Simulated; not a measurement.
CsH in the rocksalt structure, relaxed with r2SCAN in a PAW code. Space group Fm-3m (No. 225), cubic; a = 6.379 Å in the conventional setting, 32.44 Å³ an atom. Around Cs lie 6 H at 3.19 Å; around H lie 6 Cs at 3.19 Å.

The axes x, y and z are those of this cell:
```
CELL_PARAMETERS angstrom
0.00000 3.18927 3.18927
3.18927 0.00000 3.18927
3.18927 3.18927 0.00000
ATOMIC_POSITIONS crystal
Cs 0.00000 0.00000 0.00000
H 0.50000 0.50000 0.50000
```

Unstrained: The PBE gap is direct at L: 2.332 eV. With r2SCAN the gap is 2.682 eV and direct, at L. HSE06 gives a direct gap of 3.261 eV at L. Meshes: PBE 8×8×8, r2SCAN 8×8×8, HSE06 6×6×6. Strains are changes of length per length. After each strain the atoms were relaxed again with r2SCAN within the symmetry that the strain leaves, so tilts or polar shifts that break it weren't tested; points keep the names that they have in the unstrained zone. Spin-unpolarised throughout; all numbers are computed.

Task: One strain changed the r2SCAN stress by xx -0.85, yy -0.10, zz -0.10 GPa (compression positive) and the gap by +0.035 eV (PBE), +0.036 eV (r2SCAN). Which kind of strain was it, and roughly how large?

Result: Uniaxial +4.46 % along x, other directions held. The pattern of the stress gives the kind; the size needs the stiffness, so it is an estimate.

Task: One strain changed the r2SCAN stress by xx -0.10, yy -0.10, zz -0.84 GPa (compression positive) and the gap by +0.035 eV (PBE), +0.035 eV (r2SCAN), +0.029 eV (HSE06). Which kind of strain was it, and roughly how large?

Result: Uniaxial +4.37 % along z, other directions held. The pattern of the stress gives the kind; the size needs the stiffness, so it is an estimate.

The runs are scalar-relativistic, without spin-orbit coupling.

Wall-clock times with 2 atoms in the input: PBE single point (3 runs), 1.5 to 5 s each; r2SCAN single point (3 runs), 4.5 to 9.7 s each; HSE06 single point (2 runs), 97 s to 4 min each. They ran on 2 to 4 threads of Arm Neoverse N1 (where recorded). Launch command of the longest: `dft run input.yaml --threads 4 --pin off --max-ram 3686MiB --backend cpu --events-out ev --progress --plain --runs-dir out`. The times give a sense of scale, and aren't a controlled comparison. Some hosts were shared, so the times are rough. The program was a development build.
